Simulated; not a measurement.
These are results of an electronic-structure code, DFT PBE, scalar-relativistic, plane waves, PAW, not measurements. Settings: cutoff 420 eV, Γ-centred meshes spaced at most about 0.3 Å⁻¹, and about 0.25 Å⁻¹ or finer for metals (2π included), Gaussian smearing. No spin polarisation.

Temperature and zero-point effects are left out.

Two forms of Ga₃Bi₂N₃ were relaxed alike.

A. Space group P-62m (No. 189), hexagonal, a = 5.567 Å, c = 10.828 Å. Around Ga lie 3 N at 1.86 Å; Bi is surrounded by 1 Bi at 2.65 Å; N on a site of symmetry -6 has 3 Ga at 1.86 Å; around N on a site of symmetry -62m lie 3 Ga at 1.86 Å.

B. Space group P-62m (No. 189), hexagonal, a = 5.538 Å, c = 7.312 Å. Ga has 3 N at 1.84–1.85 Å, 6 Ga at 3.19–3.20 Å, 3 N at 3.69–3.70 Å and 4 Bi at 4.10 Å; Bi is surrounded by 3 Bi at 3.20 Å, 2 N at 3.66 Å and 6 Ga at 4.10 Å; N on a site of symmetry -62m has 3 Ga at 1.84 Å; around N on a site of symmetry -6 lie 3 Ga at 1.85 Å, 6 N at 3.20 Å and 2 Bi at 3.66 Å.

Task: Which form is favoured at zero pressure, and by what margin per atom?

Result: B is lower, by 145 meV/atom. A has space group P-62m (No. 189), 36.3 Å³/atom and a gap of 1.05 eV on its mesh; B has space group P-62m (No. 189), 24.3 Å³/atom and no gap. Counting N atoms around Bi and Ga (those within 1.25 times the shortest such distance or 1.15 times the sum of covalent radii; the shortest distance is added where it is long for a bond), A has Ga 3, Bi 1 from 4.1 Å and B has Ga 3, Bi 2 from 3.7 Å. Even the lower one lies +0.06 eV/atom against the reference forms of the elements (uncorrected), a margin that errors in the energy of the gaseous reference can exceed. Origin: A, invented; B, invented, then shaken at random and relaxed again.

No dispersion correction is applied, so the spacing and binding between layers, chains or molecules are poorly described (P-62m at 36.3 Å³/atom, P-62m at 24.3 Å³/atom), and this can change margins and order among such cells. Spin–orbit coupling, which can matter for Bi, is left out. Kohn–Sham gaps at this level usually fall short of measured ones. The missing spin–orbit coupling can work the other way here. Cells relaxed within their symmetry can be saddle points.
